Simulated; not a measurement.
## Notes on BaIn4

```
CELL_PARAMETERS angstrom
-0.05481 5.10147 0.18362
5.01090 -0.05481 0.15253
2.29725 2.30568 -5.77095
ATOMIC_POSITIONS crystal
In 0.79029 0.26632 0.47674
In 0.28258 0.69200 0.48775
In 0.39845 0.39814 0.20081
In 0.58694 0.61221 0.75614
Ba 0.98438 0.99493 0.01465
```

Method: PBEsol, no spin polarisation; PAW, plane waves to 420 eV, 4×4×3 (shifted by 0.5, 0, 0 steps) mesh, fermi-dirac occupations (width 0.1 eV), atoms fixed.

Describe some of the short contacts.

In–In at 2.63 Å: least valence density 0.38 e/Å³ and ELF 0.38 there. Ba–In at 3.61 Å: least valence density 0.09 e/Å³ and ELF 0.14 there. These are pseudo-fields; inside the PAW spheres they differ from the all-electron ones.

Where is the largest force?

The largest is on In2: 1.65 eV/Å, components (1.22, -1.11, 0.03). It makes 121° with the line to a nearest neighbour, In4 at 2.65 Å.

Is it stable against the elements?

-0.27 eV an atom against the elements' usual phases (free molecules for gases, crystals otherwise, with no correction for O₂ or N₂), so it is bound against them; other compounds may still compete. Relaxing would lower it.

Metal or insulator?

It is a metal, with about 0.82 states/eV a cell as the mean within 0.25 eV of the Fermi level, mostly In p (72 %) and In s (15 %).

Origin: a known structure type with other elements, at an estimated volume, so it need not be a known compound. Caveats: the k mesh is coarse if the cell is a metal; atoms or cell far from equilibrium.

Timing: the run behind this (5 atoms in its input) took 8.3 s (wall time) on one thread (processor not recorded). The program was a development build.
